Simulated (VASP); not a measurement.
# A VASP 6.6.1 single-point calculation on GeSe

INCAR

```
LWAVE = .FALSE.
IBRION = -1
LREAL = .FALSE.
NBANDS = 17
EDIFF = 0.0001
GGA = PE
PREC = Accurate
ISIF = 2
NELM = 60
ENCUT = 520
LCHARG = .FALSE.
ALGO = Damped
TIME = 0.1
SIGMA = 0.02
ISMEAR = -1
LASPH = .TRUE.
NSW = 0
```

KPOINTS

```
KPOINTS created by Atomic Simulation Environment
0
Gamma
8 8 8
0 0 0
```

POSCAR

```
Ge Se
 1.0000000000000000
     0.0000000000000000    2.8108905653999998    2.8389994711000002
     2.8108905653999998    0.0000000000000000    2.8389994711000002
     2.8108905653999998    2.8108905653999998    0.0000000000000000
 Ge  Se
   1   1
Cartesian
  0.0000000000000000  0.0000000000000000  0.0000000000000000
  2.8108905653999998  2.8108905653999998  2.8389994711000002
```

The recommended PBE PAW datasets give the neutral cell 20 valence electrons.

Command

```
mpirun -np 1 vasp_std
```

Problem. How does this run end, and what does it give?

Solution. It converged. Results: gap between bands v and c on the k mesh 0.10 eV; least direct gap on the k mesh 0.10 eV; pressure 0.6 GPa. Band v is the last that the valence electrons fill when counted band by band, and c is the next.

OSZICAR

```
N       E                     dE             d eps       ncg     rms           ort
DAV:   1     0.166454971150E+03    0.16645E+03   -0.88239E+03  1003   0.274E+03
DAV:   2     0.438964685060E+02   -0.12256E+03   -0.11750E+03  1003   0.456E+02
DAV:   3     0.260751705585E+01   -0.41289E+02   -0.39765E+02  1003   0.173E+02
DAV:   4    -0.701791227839E+01   -0.96254E+01   -0.95059E+01  1003   0.925E+01
DAV:   5    -0.837394563808E+01   -0.13560E+01   -0.13462E+01  1003   0.333E+01
SDA:   6    -0.819059135744E+01    0.18335E+00   -0.61617E-01  1003   0.616E+00   0.000E+00
DMP:   7    -0.824764627536E+01   -0.57055E-01   -0.78092E-01  1003   0.448E+00   0.525E+00
DMP:   8    -0.831620367757E+01   -0.68557E-01   -0.63735E-01  1003   0.263E+00   0.590E+00
DMP:   9    -0.836985515985E+01   -0.53651E-01   -0.41168E-01  1003   0.137E+00   0.434E+00
DMP:  10    -0.840326855973E+01   -0.33413E-01   -0.22968E-01  1003   0.692E-01   0.253E+00
...
DMP:  15    -0.844011371486E+01   -0.20091E-02   -0.17225E-02  1003   0.857E-02   0.136E-01
DMP:  16    -0.844153741168E+01   -0.14237E-02   -0.12020E-02  1003   0.565E-02   0.100E-01
DMP:  17    -0.844253290768E+01   -0.99550E-03   -0.83440E-03  1003   0.377E-02   0.721E-02
DMP:  18    -0.844322372959E+01   -0.69082E-03   -0.57466E-03  1003   0.250E-02   0.512E-02
DMP:  19    -0.844369822643E+01   -0.47450E-03   -0.38754E-03  1003   0.161E-02   0.357E-02
DMP:  20    -0.844401619026E+01   -0.31796E-03   -0.25347E-03  1003   0.101E-02   0.241E-02
DMP:  21    -0.844422235458E+01   -0.20616E-03   -0.16120E-03  1003   0.623E-03   0.156E-02
DMP:  22    -0.844435234302E+01   -0.12999E-03   -0.10133E-03  1003   0.393E-03   0.977E-03
DMP:  23    -0.844443354326E+01   -0.81200E-04   -0.63737E-04  1003   0.252E-03   0.607E-03
   1 F= -.84444335E+01 E0= -.84443543E+01  d E =-.158514E-03
```

On sound settings PBE gives a gap of 0.10 eV on its mesh and a pressure of 0.7 GPa for the intended cell.

Run time: the VASP run behind this (2 atoms in its input) needed 44 s (wall time) on one MPI rank of Intel Xeon Platinum 8488C. The host was shared with other jobs.
